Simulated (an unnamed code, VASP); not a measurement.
**Two plane-wave programs on MoS2**

```xyz
3
Lattice="3.1359 0.0000 0.0000 -1.5679 2.7157 0.0000 0.0000 0.0000 32.0000" Properties=species:S:1:pos:R:3 pbc="T T T"
Mo    0.0000    0.0000   16.0000
S     0.0000    1.8105   17.6082
S     1.5679    0.9052   14.3918
```

The cell was built by a generator and needn't be a form met in nature.

Alike in both runs: functional PBE; dispersion D3(BJ); k mesh 18 × 18 × 1; occupations gaussian, width 0.1 eV; no spin polarisation.

The unnamed code relaxed the structure, and its values are those at the end. VASP's run is a single point on that final structure, the one shown.

|  | VASP | unnamed code |
| --- | --- | --- |
| version | VASP 6.6.1 | unnamed code |
| potentials or method | VASP PAW PBE potentials, release 64 (Mo_sv, S) | scalar-relativistic, plane waves, PAW |
| plane-wave cutoff (eV) | 520 | 420 |
| valence electrons in the cell | 26 | 26 |

VASP gave:

```
gap on the k mesh at the Fermi level (eV) : none
rms of the force components (eV/Å)        : 0.005
```

What did the unnamed code give for the same quantities?

gap on the k mesh at the Fermi level (eV): none; rms of the force components (eV/Å): 0.000.

A gap of «none» marks a metal or a gap that the smearing closes. The functional is the same, so the differences come from potentials, cutoffs and numerics.
